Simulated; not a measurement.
## LuAl2Ge2: input and output

input.yaml

```yaml
crystal:
  lattice:
    - [4.139156, 0.0423, 0.018053]
    - [-2.032945, 3.545018, -0.040538]
    - [0.028707, -0.057859, 6.653385]
  atoms:
    - { symbol: Ge, position: [0.333864, 0.65792, 0.655396] }
    - { symbol: Al, position: [0.677419, 0.350799, 0.35958] }
    - { symbol: Lu, position: [0.989922, 0.990572, 0.005072] }
    - { symbol: Ge, position: [0.357283, 0.695497, 0.248886] }
    - { symbol: Al, position: [0.67017, 0.34585, 0.742403] }
kpoints:
  mp_grid: { grid: [5, 5, 3], shift: [0.5, 0.0, 0.5] }
magnetization:
  spin_polarized: false
scf:
  occupations: { method: gaussian, width: 0.0167 }
  lower_state_search: "off"
  max_iter: 200
hamiltonian:
  pseudopotentials: { kind: paw }
  xc: r2scan
basis:
  ecutwfc: 500
  fft_grid_basis: typed
output:
  forces: true
  stress: true
  eigenvalues: true
  bader: true
  populations: true
  elf: true
  write_potential: true
  volumetric_format: npy
  dos:
    e_range: [-12, 8]
    de: 0.05
    projected: { site_lists: { Al: [Al], Ge: [Ge], Lu: [Lu] } }
checkpoint:
  read: saved_state
```

The saved state is an earlier solution for the same cell, perhaps on another mesh. 

Output (shortened):

```
Free energy (F): -24430.9877 eV
Harris-Foulkes:  -24430.9877 eV  (|F-HF|=3.65e-9)
Internal energy: -24430.9875 eV  (E = F + TS)
E sigma→0 (E₀):  -24430.9876 eV
Entropy (-TS):   -0.0003 eV (-0.053 meV/atom)
Fermi energy:    10.9685 eV
--- Stress (GPa, compression-positive) ---
        4.7223      -2.2007      -0.0775
       -2.2007       4.7854       0.0869
       -0.0775       0.0869       5.5243
  P = ⅓ Tr σ = 5.0106 GPa (50.106 kbar)
--- Löwdin populations: 5 sites ---
  site symbol       q [e]
     0     Ge     14.0855
     1     Al      2.6506
     2     Lu     24.6176
     3     Ge     14.3613
     4     Al      3.1256
  spilling = 0.0027 (of n_electrons = 59.0000)
--- Bader charges: 5 sites ---
  site symbol  charge [e]  shift [e]
     0     Ge     -1.5309     0.0010
     1     Al      1.2538     0.0005
     2     Lu      1.4942     0.0000
     3     Ge     -2.0830     0.0017
     4     Al      0.8658     0.0023
```

Origin: a cell with a point defect, so it need not be a known compound. Caveats: the k mesh is coarse if the cell is a metal.

The run behind this (5 atoms in its input) needed 2.2 min of wall time on 2 threads (processor not recorded). The program was a development build.
